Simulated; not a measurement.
**LiBe₂: from a trial structure to a relaxed crystal**

The calculation used an electronic-structure code, DFT PBE, scalar-relativistic, plane waves, PAW. Cutoff 420 eV, Γ-centred k mesh, Gaussian smearing, no spin polarisation in the final step.

LiBe₂ was placed on the cubic Laves (C15) structure type (Fd-3m, No. 227), with Li in place of Mg, Be in place of Cu, at a guessed volume.

```xyz
6
Lattice="0.0000 3.0192 3.0192 3.0192 0.0000 3.0192 3.0192 3.0192 0.0000" Properties=species:S:1:pos:R:3 pbc="T T T"
Li    0.0000    0.0000    0.0000
Li    1.5096    1.5096    1.5096
Be    3.7740    3.7740    3.7740
Be    3.7740    2.2644    2.2644
Be    2.2644    2.2644    3.7740
Be    2.2644    3.7740    2.2644
```

Steps on the 6×6×6 mesh (6 atoms). 4 of 4 steps are shown, and the free energy counts from the last. Trial steps that were taken back and renewals of the plane-wave basis can be among the rows.

| step | ΔF (meV/atom) | V (Å³/atom) | P (GPa) |
| --- | --- | --- | --- |
| 1 | 22.8 | 9.17 | 8.20 |
| 2 | 3.9 | 9.72 | 3.07 |
| 3 | 0.2 | 10.09 | 0.31 |
| 4 | 0.0 | 10.09 | 0.33 |

A final relaxation ran on a 10×10×10 mesh. The relaxed crystal, Fd-3m (No. 227):

```
Li Be
1.0
     0.00000    3.12183    3.12183
     3.12183    0.00000    3.12183
     3.12183    3.12183    0.00000
Li Be
2 4
Cartesian
  0.0000 0.0000 0.0000
  1.5609 1.5609 1.5609
  3.9023 3.9023 3.9023
  3.9023 2.3414 2.3414
  2.3414 2.3414 3.9023
  2.3414 3.9023 2.3414
```

```yaml
Volume_per_atom: 10.14 Å³
Density: 1.36 g/cm³
Energy_over_the_elements: 0.10 eV/atom
Gap_on_the_10×10×10_mesh: 0 eV (a metal)
```

Formation energies are uncorrected and refer to the elements' standard structures at the same level.

The final run used a 10×10×10 mesh on its 6-atom cell and 0.10 eV smearing. For metals, differences of a few meV/atom aren't resolved.

A later test with randomly moved atoms came back to it.

Cost: 5 runs of about 1 core-minutes in all, on Arm Neoverse V2 (shared hosts).